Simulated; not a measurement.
## A sheet of Hf2NF2 under strain

A free-standing layer, 5 atoms in a cell of 3.243 × 3.243 Å at 120° (terminated MXene, fcc type), 4.99 Å between its outer nuclei, built from a prototype, its stability not tested in these runs. The program: PBE+D3(BJ), PAW, 420 eV, 12×12×1 mesh. It is strained by x per cent equally along both axes, atoms relaxed; y is the tensile stress along x per length. The small cell can't ripple, as a free sheet would under compression.

```
x (%) y (N/m) vacuum level over E_F (eV)
 -4.0    -5.09                        3.50
 -2.0    -0.33                        3.37
  0.0     0.00                        3.22
  2.0     3.70                        3.23
  4.0     7.11                        3.29
  7.0        ?                           ?
```

Problem. Fit y = c1 x + c2 x² to the other rows, give the stiffness, and predict the missing row.

Solution. Least squares on the rows shown. y = 1.421 x + 0.08419 x². The stiffness C11 + C12 is 100 c1 = 142 N/m. The two rows next to zero alone give 101 N/m, the better figure for small strains. With a term in x³ added, the coefficient of x becomes 0.8350, 41 % less, which shows how far this figure hangs on the form. At x = 7.0 the fit asked for gives 14.07 N/m. The run gave 11.62 N/m, so the fit is 2.45 N/m too high, 15 % of the span of the series, against an rms of 1.18 N/m on the fitted rows. The row lies outside the fitted range. With a term in x³ added, a fit to the same known rows predicts 24.76 N/m, further off still.

In the withheld run the vacuum level lies 3.41 eV over E_F. The cell has an odd number of electrons and ran without spin polarisation, so a magnetic or disproportionated state may lie lower. Spin–orbit coupling is left out, which can shift energies with elements as heavy as these.

Wall time of the runs with 5 atoms in the input, where recorded: PBE+D3(BJ) relaxation (5 runs), 89 s to 1.9 min each; PBE+D3(BJ) cell relaxation, 2.6 min. They ran on one thread (processor not recorded). The times give a sense of scale, and aren't a controlled comparison. The program was a development build.
